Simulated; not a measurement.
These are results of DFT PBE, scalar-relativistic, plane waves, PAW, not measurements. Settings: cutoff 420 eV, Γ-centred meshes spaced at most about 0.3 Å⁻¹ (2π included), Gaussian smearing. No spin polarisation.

Each guess is relaxed in cell and atoms at zero pressure, on a coarse mesh first where it starts far from rest and then on a converged one. The steps can't lower the symmetry of the start, but it can rise. Energies are static (0 K, no zero-point motion).

Two unrelaxed guesses for RbNa3Te2:

A.

```
CELL_PARAMETERS angstrom
4.61719 0.00000 0.00000
-2.30860 3.99861 0.00000
0.00000 0.00000 9.24756
ATOMIC_POSITIONS crystal
Rb 0.00000 0.00000 0.00000
Na 0.00000 0.00000 0.50000
Na 0.33333 0.66667 0.00000
Na 0.33333 0.66667 0.50000
Te 0.66667 0.33333 0.23765
Te 0.66667 0.33333 0.76235
```

B.

```
CELL_PARAMETERS angstrom
3.24857 1.87557 4.51934
-3.24857 1.87557 4.51934
0.00000 -3.75113 4.51934
ATOMIC_POSITIONS crystal
Rb 0.00000 0.00000 0.00000
Na 0.00000 0.00000 0.50000
Na 0.50000 0.00000 0.00000
Na 0.00000 0.50000 0.00000
Te 0.62928 0.62928 0.62928
Te 0.37072 0.37072 0.37072
```

Question: Where do they end, and which end is lower?

Answer: A ends lower, by 17 meV/atom. A: P-6m2 at 28.5 Å³/atom → P-6m2 at 31.5 Å³/atom; B: R-3m at 27.5 Å³/atom → R-3m at 54.5 Å³/atom. Counting Te atoms around Na and Rb (those within 1.25 times the shortest such distance or 1.15 times the sum of covalent radii, 1.27 where that leaves under three; the shortest distance is added where it exceeds 1.18 times the sum of covalent radii; a slash parts the counts of unlike sites), the end of A has Rb 6, Na 6/6 from 3.7 Å and the end of B has Rb 6 from 4.4 Å, Na 2. End of A. Conventional cell: a = 5.135 Å, c = 8.267 Å. Rb is surrounded by 3 Na at 2.96 Å, 6 Te at 3.66 Å and 2 Na at 4.13 Å; around Na on its first site lie 3 Na at 2.96 Å, 6 Te at 3.57 Å and 2 Rb at 4.13 Å; Te is surrounded by 9 Na at 3.57–3.66 Å, 3 Rb at 3.66 Å, 1 Te at 3.96 Å and 1 Te at 4.31 Å; 2 more sites not described. End of B. Conventional cell: a = 6.745 Å, c = 24.893 Å. Around Rb lie 6 Te at 4.36 Å and 6 Na at 4.58 Å; around Na lie 2 Te at 2.92 Å, 4 Na at 3.37 Å and 2 Rb at 4.58 Å; around Te lie 3 Na at 2.92 Å and 3 Rb at 4.36 Å.

Ends held by symmetry can be saddle points. Neither end is the lowest form computed: that has space group P-3m1 (No. 164) and lies 0.34 eV/atom below the better end. These runs have no spin–orbit coupling, which can matter for Te. Some candidate types were left out of the draw beforehand, so a known form may be missing.
